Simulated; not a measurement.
Input and command of a calculation (plane waves; scalar-relativistic PAW potentials unless the input names others):

```yaml
crystal:
  lattice:
    - [3.411024746, 0.0, 0.0]
    - [0.0, 3.411024746, 0.0]
    - [0.0, 0.0, 3.411024746]
  atoms:
    - { symbol: Li, position: [0.5, 0.5, 0.5] }
    - { symbol: Nb, position: [0.0, 0.0, 0.0] }
    - { symbol: O, position: [0.0, 0.5, 0.5] }
    - { symbol: O, position: [0.5, 0.0, 0.5] }
    - { symbol: O, position: [0.5, 0.5, 0.0] }
basis:
  ecutwfc: 500
kpoints:
  mp_grid: { grid: [12, 12, 12] }
hamiltonian:
  xc: r2scan
scf:
  occupations: { method: fermi_dirac, width: 0.3 }
  n_extra_bands: 0
  max_iter: 60
output:
  forces: true
  eigenvalues: true
  stress: true
```

```bash
dft run input.yaml --threads 1 --pin off --max-ram 3072MiB --backend cpu --events-out ev --progress --plain --runs-dir out
```

Q: What will the program do with this input?

A: The program refuses it, because of too few bands (scf.n_extra_bands: not typed → 0). Also changed, but not at fault: scf.occupations: {"method": "gaussian", "width": 0.1} → {"method": "fermi_dirac", "width": 0.3}. With the sound run's settings it is accepted.

Abridged log:
```
Error: inconsistent input (scf.n_extra_bands, scf.occupations.method): n_bands = 17 leaves no empty band above the 17 bands per channel that the deck's 34 electrons occupy, and the occupations search for the Fermi level (a smearing at a finite width, or tetrahedra): a level found among occupied bands alone can fill a metal as an insulator; raise scf.n_extra_bands until at least 18 bands are solved (omitted, it auto-derives to 23) (see scf.n_extra_bands in the input reference)
```